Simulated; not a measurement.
# Strain and the gap of TiOS (Janus 2H monolayer)

TiOS (Janus 2H monolayer), relaxed with r2SCAN. The sheet's in-plane cell has a = 3.085 Å, b = 3.085 Å (γ = 120.0°), and its outermost atoms lie 2.58 Å apart along the normal. Ti has 3 O at 2.00 Å and 3 S at 2.45 Å; O has 3 Ti at 2.00 Å and 1 S at 2.58 Å; S has 3 Ti at 2.45 Å and 1 O at 2.58 Å.

The axes x, y and z are those of this cell:
```
CELL_PARAMETERS angstrom
3.08481 0.00000 0.00000
-1.54241 2.67153 0.00000
0.00000 0.00000 29.96352
ATOMIC_POSITIONS crystal
Ti 0.33333 0.66667 0.30897
O 0.66667 0.33333 0.33911
S 0.66667 0.33333 0.25302
```
The sheet repeats along a and b alone.

Unstrained: The PBE gap is indirect, 0.664 eV (Γ to K), below the direct gap of 1.456 eV at Γ–M (0.80 of the way from Γ). The r2SCAN gap is indirect, 0.874 eV (Γ to K), below the direct gap of 1.756 eV at Γ–M (0.80 of the way from Γ). HSE06 gives an indirect gap of 1.566 eV, from Γ to K; the least direct gap is 2.457 eV at Γ–M (0.80 of the way from Γ). Meshes: PBE 12×12×1, r2SCAN 12×12×1, HSE06 6×6×1. Strains are changes of length per length. After each strain the atoms were relaxed again with r2SCAN within the symmetry that the strain leaves, so tilts or polar shifts that break it weren't tested; points keep the names that they have in the unstrained zone. (Calculated; spin-unpolarised; the phase may be known or hypothetical.)

Changes of the least gap in eV (an overlap counts as a negative gap):

| strain | area change (%) | space group | PBE | r2SCAN | HSE06 | energy rise, r2SCAN (meV/atom) |
| --- | --- | --- | --- | --- | --- | --- |
| uniaxial -2.0 % along y | -2.0 | – | -0.121 | -0.127 | -0.136 | 5.2 |
| uniaxial -0.5 % along x | -0.5 | – | -0.029 | -0.031 | -0.033 | 0.3 |
| in-plane biaxial +2.0 % | +4.0 | – | +0.075 | +0.079 | +0.095 | 13.2 |
| in-plane biaxial -0.5 % | -1.0 | – | -0.022 | -0.023 | -0.027 | 0.9 |

Uniaxial -2.0 % along y, other directions held. HSE06: the gap goes from 1.566 to 1.430 eV (-0.136 eV); the edges go from Γ → K to Γ → (0.349, 0.323, 0). Stress change with r2SCAN, compression positive: xx +1.11, yy +3.07 N/m.

Uniaxial -0.5 % along x, other directions held. HSE06: the gap goes from 1.566 to 1.533 eV (-0.033 eV). Stress change with r2SCAN, compression positive: xx +0.75, yy +0.26 N/m.

In-plane biaxial +2.0 %. HSE06: the gap goes from 1.566 to 1.661 eV (+0.095 eV). Stress change with r2SCAN, compression positive: xx -3.69, yy -3.69 N/m. For HSE06, dE_g/d ln A = 2.4 eV over this step.

In-plane biaxial -0.5 %. HSE06: the gap goes from 1.566 to 1.539 eV (-0.027 eV). Stress change with r2SCAN, compression positive: xx +1.02, yy +1.02 N/m. For HSE06, dE_g/d ln A = 2.7 eV over this step.

Where an edge lies off the special points, it is a point of the mesh or the k point where a search put PBE's edge or least direct gap, reused for the other functionals, whose own edges may lie a little apart.

Coordinates of k points refer to the reciprocal vectors of the primitive cell of the runs.

The meshes of the hybrids are coarse, so their gaps aren't converged to the digits shown.

Wall time of the runs with 3 atoms in the input: PBE single point (5 runs), 7.2 to 14 s each; r2SCAN single point (5 runs), 15 to 30 s each; HSE06 single point (5 runs), 2.7 to 4.5 min each. They ran on 4 threads of Intel Xeon at 2.5 GHz (Skylake/Cascade Lake). Launch command: `dft run input.yaml --threads 4 --pin off --max-ram 5529MiB --backend cpu --events-out ev --progress --plain --runs-dir out`. This isn't a like-for-like benchmark. The hosts were shared, and the program was a development build.
